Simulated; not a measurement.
A calculation with the unnamed code. Plane-wave DFT: an element X is put into a periodic supercell of the crystal below and the atoms relax. X is one of the candidates, and is told by the neutral defect's formation energy over the elements (uncorrected), its moments where the run had spin, and its relaxed neighbours, eight at most.

```
cell
1.0
     3.5827    0.0000    0.0000
     0.0000    3.5827    0.0000
     0.0000    0.0000    3.5827
Yb Ag
1 1
Direct
  0.0000 0.0000 0.0000
  0.5000 0.5000 0.5000
```

host atoms in supercell: 32
functional: PBEsol
wave cutoff: 420 eV
k mesh: 3, 3, 3
k shift: 0, 0, 0 mesh steps
gaussian smearing: 0.05 eV
start displacement: 0 angstrom
electrons started on: no chosen atoms
candidate elements: Ca, Sc, Sr, Y, La, Gd
found formation energy: 1.324 eV
found moment change of cell: 8.19 muB
found absolute moment of cell: 8.47 muB
found largest move from host sites: 0.152 angstrom
found added atom moment: 7.23 muB

```tsv
supercell vector	supercell times a (host cell vectors)	supercell times b (host cell vectors)	supercell times c (host cell vectors)
A	0	-2	2
B	2	-2	0
C	2	0	2
```

| change element | change kind | change place a (host cell vectors) | change place b (host cell vectors) | change place c (host cell vectors) |
| --- | --- | --- | --- | --- |
| X | on Ag | 2.5 | -2.5 | 1.5 |

```json
{"found neighbour element": "Yb", "found neighbour distance (angstrom)": "3.239"}
{"found neighbour element": "Yb", "found neighbour distance (angstrom)": "3.239"}
{"found neighbour element": "Yb", "found neighbour distance (angstrom)": "3.239"}
{"found neighbour element": "Yb", "found neighbour distance (angstrom)": "3.239"}
{"found neighbour element": "Yb", "found neighbour distance (angstrom)": "3.239"}
{"found neighbour element": "Yb", "found neighbour distance (angstrom)": "3.239"}
{"found neighbour element": "Yb", "found neighbour distance (angstrom)": "3.239"}
{"found neighbour element": "Yb", "found neighbour distance (angstrom)": "3.239"}
```

Q: Which element is X?

A: Gd.

Caveats: 4f shell without a U, which puts 4f levels too near the Fermi level; the atoms kept the symmetry of the start, so a distorted state could lie lower; the supercell is small.

Wall times: PBEsol cell relaxation (2 atoms), 2.7 s; PBEsol single point (32 atoms), 21 s; PBEsol relaxation (32 atoms), 6.5 min. They ran on 8 threads of Arm Neoverse V1. Launch command: `dft run input.yaml --threads 8 --pin off --max-ram 14336MiB --backend cpu --events-out ev --progress --plain --runs-dir out`. This isn't a like-for-like benchmark. The machines were shared, and the program was a development build.
